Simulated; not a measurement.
**Zn$_{5}$CdO$_{6}$ (P-4m2)**

All numbers below come from an electronic-structure code, DFT PBE, scalar-relativistic, plane waves, PAW.

Settings: cutoff 420 eV, Γ-centred mesh 10×10×4 on the computed 12-atom cell, Gaussian smearing of 0.02 eV; no spin polarisation.

The structure is relaxed at this level of theory with its symmetry kept, and needn't be the ground state of this composition.

Space group P-4m2 (No. 115), tetragonal, a = 3.313 Å, c = 14.194 Å. Zn on a site of symmetry 2mm is surrounded by 4 O at 2.00–2.01 Å; Zn on a second site of symmetry 2mm has 4 O at 2.00–2.01 Å; Zn on a site of symmetry -4m2 is surrounded by 4 O at 2.00 Å; Cd has 4 O at 2.21 Å; O on its first site has 4 Zn at 2.00–2.01 Å; O on its second site is surrounded by 2 Zn at 2.00 Å and 2 Cd at 2.21 Å; 1 more site not described.

```json
{"Volume per atom": "12.98 Å³", "Formation energy from the elements' standard states (uncorrected)": "-1.336 eV/atom", "Kohn–Sham band gap": "0.36 eV, direct at Γ", "Orbital (Löwdin) character of the top 1 eV of the valence band": "O 2p 77 %, Zn 3d 19 %", "Orbital (Löwdin) character of the lowest 1 eV of the conduction band": "O 2p 32 %, Zn 4s 27 %, Cd 5s 21 %, O 2s 14 %", "Electron masses at the edge by direction of the standard setting (m_e; one valley, along these axes only; no spin-orbit coupling)": "x: 0.085; y: 0.085; z: 0.088", "Hole masses at the edge by direction of the standard setting (m_e; one valley, along these axes only; no spin-orbit coupling)": "x: 5.2, 0.086; y: 5.2, 0.086; z: 1.6, 1.6"}
```

The cell was found from a structure generator's guess, not taken from experiment. Kohn–Sham gaps at this level usually fall short of measured ones. Löwdin shares on free-atom orbitals overweight diffuse shells in the empty bands.

Wall time of the runs with 12 atoms in the input, where recorded: PBE cell relaxation, 10 min; PBE single point, 11 min. They ran on one thread of Intel Xeon at 2.5 GHz (Skylake/Cascade Lake). Launch command: `dft run input.yaml --threads 1 --pin off --max-ram 2560MiB --backend cpu --events-out ev --progress --plain --runs-dir out`. This isn't a like-for-like benchmark. The hosts were shared, and the program was a development build.
